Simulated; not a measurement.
Computed with an electronic-structure code, DFT PBE, scalar-relativistic, plane waves, PAW. Each cell gets a short relaxation within its symmetry: 420 eV, a coarse mesh through Γ, smearing of 0.15 eV, at most 16 steps to 0.08 eV/Å and 0.8 GPa. Magnetic atoms start with parallel moments. Energies are free energies per atom, good to about 0.1 eV/atom between metallic cells, end volumes are rough, and groups of ends are read at 0.1 Å.

Two trial cells of MnBr4, not yet relaxed:

A.

```
Mn Br
1.0
     6.36130    0.00000    0.00000
    -3.18065    5.50905    0.00000
     0.00000    0.00000   10.01586
Mn Br
2 8
Cartesian
  0.0000 3.6727 2.5040
  3.1807 1.8363 7.5119
  3.1807 0.0000 0.0000
  -1.5903 2.7545 0.0000
  1.5903 2.7545 0.0000
  3.1807 0.0000 5.0079
  -1.5903 2.7545 5.0079
  1.5903 2.7545 5.0079
  0.0000 3.6727 7.5119
  3.1807 1.8363 2.5040
```

B.

```
Mn Br
1.0
     5.65518    0.00000    0.00000
     0.00000    5.65518    0.00000
     0.00000    0.00000    5.65518
Mn Br
1 4
Cartesian
  0.0000 0.0000 0.0000
  2.8276 2.8276 2.8276
  2.8276 0.0000 0.0000
  0.0000 2.8276 0.0000
  0.0000 0.0000 2.8276
```

Question: Which is lower as given, and which after relaxing?

Answer: As given, B is lower by 0.43 eV/atom. Relaxed, B is lower by 0.22 eV/atom, so the order holds. A goes from P6_3/mmc at 35.1 Å³/atom to P6_3/mmc at 37.6 Å³/atom and gains 0.40 eV/atom. B goes from Pm-3m at 36.2 Å³/atom to Pm-3m at 27.3 Å³/atom and gains 0.18 eV/atom. The closest pair in A goes from Mn–Br and Br–Br at 3.11 Å to Mn–Br and Br–Br at 2.90 Å. The closest pair in B goes from Mn–Br at 2.83 Å to Mn–Br at 2.58 Å. At the end: counting Br atoms around Mn (those within 1.25 times the shortest such distance or 1.15 times the sum of covalent radii), A and B both have Mn 6. The lowest end among all the guesses of this search lies 0.26 eV/atom under the better of the two.

No Hubbard U is applied to the 3d shell of Mn. Other magnetic orders may lie lower.

Timing: of two of the runs behind this (PBE cell relaxation; inputs of 5 to 10 atoms), the shorter took 14 s of wall time and the longer 82 s, on one thread of Arm Neoverse V2. Launch command: `dft run input.yaml --threads 1 --pin off --max-ram 2560MiB --backend cpu --events-out ev --progress --plain --runs-dir out`. The hosts were shared, so the times are rough. The program was a development build.
